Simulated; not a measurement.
Computed with DFT PBE, scalar-relativistic, plane waves, PAW. Cutoff 420 eV, Γ-centred meshes of about 0.25 Å⁻¹ or finer for metals and 0.3 Å⁻¹ for insulators (2π included), Gaussian smearing. No spin polarisation.

Temperature and zero-point effects are left out.

Two relaxed structures of La2Nb3:

A.

Space group P-3m1 (No. 164). a = 7.477 Å, b = 7.477 Å, c = 5.474 Å, α = 90.00°, β = 90.00°, γ = 120.00°
```
atom  site  symmetry       x       y       z
  La    3e     .2/m. 0.5000  0.0000  0.0000
  La    1a      -3m. 0.0000  0.0000  0.0000
  Nb    6i       .m. 0.2101  0.7899  0.5394
```

B.

Space group Cmmm (No. 65). a = 7.057 Å, b = 11.669 Å, c = 3.115 Å, α = 90.00°, β = 90.00°, γ = 90.00°
```tsv
atom	site	symmetry	x	y	z
La	4e	..2/m	0.2500	0.2500	0.0000
Nb	2c	mmm	0.5000	0.0000	0.5000
Nb	4g	2mm	0.1784	0.0000	0.0000
```

Question: Which would you expect to be lower, and how large is the difference?

Answer: A is lower, by 148 meV/atom. A has space group P-3m1 (No. 164), 26.5 Å³/atom and no gap on its mesh; B has space group Cmmm (No. 65), 25.7 Å³/atom and no gap. Counting all near atoms (those within 1.25 times the shortest distance at each site; a plus sign parts nearer from farther groups; a slash parts the counts of unlike sites), A has La 4+10/18, Nb 4+2 and B has La 4+2, Nb 4+2/7. The lower one is the more open, so pressure narrows the difference. Even the lower one lies +0.51 eV/atom against the reference forms of the elements (uncorrected), so neither is stable at this level. In A, La on a site of symmetry 2/m is surrounded by 4 Nb at 3.18 Å, 4 Nb at 3.53 Å and 6 La at 3.74 Å; La on a site of symmetry -3m is surrounded by 6 Nb at 3.71 Å, 6 La at 3.74 Å and 6 Nb at 4.02 Å; Nb is surrounded by 4 Nb at 2.76 Å, 2 La at 3.18 Å, 3 La at 3.53–3.71 Å, 2 Nb at 3.90 Å and 1 La at 4.02 Å. In B, La is surrounded by 2 Nb at 2.96 Å, 2 La at 3.12 Å, 2 La at 3.53 Å and 4 Nb at 3.75 Å; around Nb on a site of symmetry mmm lie 4 Nb at 2.75 Å, 2 Nb at 3.12 Å and 8 La at 3.75 Å; Nb on a site of symmetry 2mm is surrounded by 1 Nb at 2.52 Å, 2 Nb at 2.75 Å, 2 La at 2.96 Å and 2 Nb at 3.12 Å. Both come from trial cells of a structure search, whose lowest cell (Pm, 26.0 Å³/atom) lies 64 meV/atom below the lower of the two.

Trial moments fell under 0.15 μB along the way in P-3m1 and Cmmm; another start might hold them. A has imaginary phonons (to 63i cm⁻¹ on its k mesh, which matters in a metal), so it may be a saddle point. Other cells relaxed within their symmetry can be saddle points. Some structure types and database cells were kept out of the candidates from the start, so a known form may be missing.

Wall times, where recorded: PBE single point (2 runs, 5 to 10 atoms), 50 to 69 s each on one thread; PBE cell relaxation (3 runs, 5 to 10 atoms), 2.4 to 10 min each on 1 to 4 threads; PBE phonon run, 42 min on 3 threads. They ran on Arm Neoverse V1. Launch command of the longest: `dft run input.yaml --threads 3 --pin off --max-ram 7680MiB --backend cpu --events-out ev --progress --plain --runs-dir out`. The times give a sense of scale, and aren't a controlled comparison. The hosts were shared, so the times are rough. The program was a development build.
